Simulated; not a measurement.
## ThPb3, single run

Launch command:

```bash
dft run input.yaml --threads 1 --pin off --max-ram 2560MiB --backend cpu --events-out ev --progress --plain --runs-dir out
```

input.yaml:

```yaml
crystal:
  lattice:
    - [4.925515, 0.0, 0.0]
    - [0.0, 4.925515, 0.0]
    - [0.0, 0.0, 4.925515]
  atoms:
    - { symbol: Th, position: [0.0, 0.0, 0.0] }
    - { symbol: Pb, position: [0.0, 0.5, 0.5] }
    - { symbol: Pb, position: [0.5, 0.0, 0.5] }
    - { symbol: Pb, position: [0.5, 0.5, 0.0] }
  symmetry: { tolerance: 0.0003 }
kpoints:
  mp_grid: { grid: [4, 4, 4], shift: [0, 0, 0] }
magnetization:
  spin_polarized: false
scf:
  occupations: { method: fermi_dirac }
  max_iter: 5
hamiltonian:
  pseudopotentials: { kind: paw }
  xc: pbe
basis:
  ecutwfc: 420
output:
  forces: true
  stress: true
  eigenvalues: true
```

Origin of the cell: a known structure type with other elements, at an estimated volume, so it need not be a known compound.

The smearing width isn't typed, so it takes its default of 0.1 eV.

Output (shortened):

```
Pseudopotentials: kind: paw
Pseudopotential: Th, paw, valence charge 12, recommended cutoff 420 eV (normal), Th.paw
Pseudopotential: Pb, paw, valence charge 14, recommended cutoff 420 eV (normal), Pb.paw
Functional definition: PBE
  exchange = pbe_x(kappa = kappa, mu = beta*pi^2/3)
  correlation = pbe_c(beta = beta)
Crystal: 4 atoms, lattice volume = 119.496 Å³
Basis set: ecut = 420 eV, 2325 PW (Γ), exchange–correlation on 72×72×72 points (8 copies of the dense FFT grid, shifted against one another)
Bands: 33, of which v1, the nominal top of the filled ones, is band 27 counted from 1 (26 counted from 0)
Symmetry: 48 space group operations
Space group: Pm-3m (ITA 221), of the structure as read, at distance tolerance 1.5e-3 Å
k-points: 10 of 64
[… 4 lines left out …]
Initial density: superposition of atomic densities (neutral atoms: chi_scale 0, normalization atom), corrected by the library's trained network
Functional: x = pbe(κ = 0.804, μ = 0.219515), c = pbe(β = 0.066725)
SCF iter   1: F=—  HF=-48953.839697 eV  Δρ=3.85e-3  dr2=5.59e-2
SCF iter   2: F=—  HF=-48953.835205 eV  Δρ=1.77e-3  dr2=9.45e-3
SCF iter   3: F=—  HF=-48953.834633 eV  Δρ=6.22e-4  dr2=7.58e-4
SCF iter   4: F=—  HF=-48953.834503 eV  Δρ=1.33e-4  dr2=4.98e-5
SCF iter   5: F=—  HF=-48953.834523 eV  Δρ=4.17e-5  dr2=4.06e-6
Error: did not converge after 5 iterations: dr2 = 4.06e-6 (threshold 1.00e-7), under the density mixer `msr1`, which `scf.mixing.algorithm: auto` chose by the deck's other keys (type `scf.mixing.algorithm: msr1` to keep it); […]
```

Problem. What is wrong with this input?

Solution. It holds too few SCF iterations: `scf.max_iter` typed as 5. No converged result was reached.

It ran for 2.8 s on 1 thread of Arm Neoverse V1, with other jobs on the host, peak memory 0.34 GiB, from the program's own first density.
